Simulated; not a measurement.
An input:

```yaml
crystal:
  lattice:
    - [0.0, 2.5164214587, 2.5164214587]
    - [2.5164214587, 0.0, 2.5164214587]
    - [2.5164214587, 2.5164214587, 0.0]
  atoms:
    - { symbol: V, position: [0.125, 0.125, 0.125] }
    - { symbol: V, position: [0.875, 0.875, 0.875] }
hamiltonian:
  xc: lda
  pseudopotentials:
    kind: paw
    paw:
      V: "pseudopotentials/V.paw"
basis:
  ecutwfc: 420
  fft_grid_basis: typed
kpoints:
  mp_grid: { grid: [17, 17, 17], shift: [0, 0, 0] }
magnetization:
  spin_polarized: false
scf:
  occupations: { method: fermi_dirac, width: 0.1 }
output:
  stress: true
```

Output

```
Warning: the record states the generating functional pbe (its physics header spells it `PBE`), which answers neither for hamiltonian.xc's functional nor for the lda family's — results may be inconsistent (PPs are generated against a specific XC)
Engine: dft, aarch64-unknown-linux-gnu
Pseudopotentials: kind: paw
Pseudopotential: V, paw, valence charge 13, recommended cutoff 420 eV (normal) 
Functional definition: SPW92
  exchange = slater_x
  correlation = pw_c
Crystal: 2 atoms, lattice volume = 31.870 Å³
Basis set: ecut = 420 eV, 609 PW (Γ)
Bands: 17, of which v1, the nominal top of the filled ones, is band 13 counted from 1 (12 counted from 0)
Symmetry: 48 space group operations
Space group: Fd-3m (ITA 227), of the structure as read, at distance tolerance 3.2e-5 Å
k-points: 165 of 4913
Non-local potential: V, projectors of the file, l = 0: 3, l = 1: 2, l = 2: 3, l = 3: 1
PAW form: soft (Blöchl's): semilocal exchange-correlation on the pseudo side does not see the compensation charge
PAW frozen core: V, regenerated for the run's functional, and the local potential with it (the file was generated under x = pbe(κ = 0.804, μ = 0.2195149727645171), c = pbe(β = 0.06672455060314922))
PAW one-centre angular grid: V, 590 points (default); XC on 64 Gauss nodes
Initial density: superposition of atomic densities (neutral atoms: chi_scale 0, normalization atom), corrected by the library's trained network
Initial wavefunctions: pseudopotential atomic-orbital guess
Functional: x = slater, c = lda
SCF iter   1: F=—  HF=-5716.144420 eV  |F-HF|=—  |Δ(HF+E_count)|=         —  Δρ=1.44e-2  dr2=3.19e-2  ethr=1.77e-3  ⟨swp⟩=3.2  Hψ=11218  notcnv=0
SCF iter   2: F=—  HF=-5716.138258 eV  |F-HF|=—  |Δ(HF+E_count)|=   6.16e-3  Δρ=6.90e-3  dr2=6.76e-3  ethr=1.23e-4  ⟨swp⟩=1.6  Hψ=4291  notcnv=0
SCF iter   3: F=—  HF=-5716.137963 eV  |F-HF|=—  |Δ(HF+E_count)|=   2.96e-4  Δρ=1.35e-3  dr2=3.46e-4  ethr=2.60e-5  ⟨swp⟩=2.2  Hψ=3645  notcnv=0
SCF iter   4: F=—  HF=-5716.137987 eV  |F-HF|=—  |Δ(HF+E_count)|=   2.44e-5  Δρ=2.37e-4  dr2=1.48e-5  ethr=1.33e-6  ⟨swp⟩=2.2  Hψ=3405  notcnv=0
SCF iter   5: F=—  HF=-5716.137992 eV  |F-HF|=—  |Δ(HF+E_count)|=   5.23e-6  Δρ=6.82e-5  dr2=1.83e-6  ethr=5.68e-8  ⟨swp⟩=2.3  Hψ=5017  notcnv=0
SCF iter   6: F=-5716.137992 eV  HF=-5716.137992 eV  |F-HF|=1.55e-8  |Δ(HF+E_count)|=   2.00e-7  Δρ=1.02e-5  dr2=2.64e-8  ethr=3.85e-10  ⟨swp⟩=2.7  Hψ=9439  notcnv=0
SCF 1 converged in 6 iterations: F = -5716.137992 eV  dr2 = 2.64e-8
SCF converged after 6 iterations
Free energy (F): -5716.137992 eV
Harris-Foulkes:  -5716.137992 eV  (|F-HF|=1.55e-8)
Internal energy: -5716.006613 eV  (E = F + TS)
E sigma→0 (E₀):  -5716.072302 eV
Entropy (-TS):   -0.131379 eV (-65.690 meV/atom)
Fermi energy:    13.268833 eV
--- Per-component energies (eV) ---
  E_band       = -364.731744
  E_kinetic    = 680.243281
  E_local      = -2434.037953  (includes V_loc(G=0)·N_el)
  E_nonlocal   = -66.445601
  E_hartree    = 1098.342264
  E_xc         = -256.835297
  E_vxc        = -327.407912  (∫ρ·V_xc dr)
  E_paw        = -2133.277445  (= ΣΔE_a)
  E_vpaw       = -413.769433  (= ΣTr[D̂ρ^β])
  E_aug_tail   = 0.000518  (compensation charges beyond the density's cutoff)
  E_ewald      = -2604.688680
  E_core_change = 0.692300  (= ΣΔE_core)
  E_smearing   = -0.131379  (= −TS)
  E_closure    = -0.000000  (closes the sum)
  Σ components = -5716.137992   (vs F -5716.137992, Δ=0.00e0)
--- Stress (GPa, compression-positive) ---
        3.515345      -0.000000       0.000000
       -0.000000       3.515345       0.000000
        0.000000       0.000000       3.515345
  P = ⅓ Tr σ = 3.5153 GPa (35.153 kbar)
```

Cost: the run behind this (2 atoms in its input) took 1.9 s (wall time) on 2 threads (processor not recorded). The program was a development build.
